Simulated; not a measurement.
## Is this NaHoTe2 structure a true minimum?

The cell was found from a structure generator's guess, not taken from experiment.

The calculation used DFT PBE, scalar-relativistic, plane waves, PAW, and for the lanthanide a 4f-in-core norm-conserving potential. Settings: cutoff 690 eV, Γ-centred mesh 6×6×6 on the computed 4-atom cell, Gaussian smearing of 0.02 eV; no spin polarisation.

The cell below (4 atoms, space group R-3m (No. 166)) is relaxed within its symmetry.

```cif
data_structure
_symmetry_space_group_name_H-M 'P 1'
_symmetry_Int_Tables_number 1
_cell_length_a 7.9785
_cell_length_b 7.9785
_cell_length_c 7.9785
_cell_angle_alpha 32.061
_cell_angle_beta 32.061
_cell_angle_gamma 32.061
_cell_volume 127.16
loop_
_atom_site_label
_atom_site_type_symbol
_atom_site_fract_x
_atom_site_fract_y
_atom_site_fract_z
_atom_site_occupancy
Na1 Na 0.00000 0.00000 0.00000 1
Ho1 Ho 0.50000 0.50000 0.50000 1
Te1 Te 0.75647 0.75647 0.75647 1
Te2 Te 0.24353 0.24353 0.24353 1
```

For the test a repeat of it with 8 atoms (edges 4.41, 7.63, 7.98 Å) was strained at random (σ = 1.5 % a component), the atoms were moved at random (σ = 0.10 Å), and all was relaxed again on a coarse 4×2×4 mesh (in the run’s order of axes) with 0.10 eV smearing, with no symmetry imposed.

These runs have no spin–orbit coupling, which can matter for Te.

Task: Is the structure stable against such a distortion?

Result: It returns, within 1 meV/atom of the unmoved cell on that mesh and with the same symmetry when read at 0.1 Å (P-1 at 0.01 Å, so small strains and shifts remain). So it is stable against the distortions that fit this cell and that this random move excites. Modes that don't fit the cell aren't tested.

The lanthanide is trivalent by construction, without f bands, f moments or other valences.

Wall times, where recorded: PBE single point (8 atoms), 38 s; PBE cell relaxation (2 runs, 4 to 8 atoms), 61 s to 4.6 min each. They ran on one thread of Intel Xeon at 2.7 GHz. Launch command: `dft run input.yaml --threads 1 --pin off --max-ram 2560MiB --backend cpu --events-out ev --progress --plain --runs-dir out`. This isn't a like-for-like benchmark. The hosts were shared, and the program was a development build.
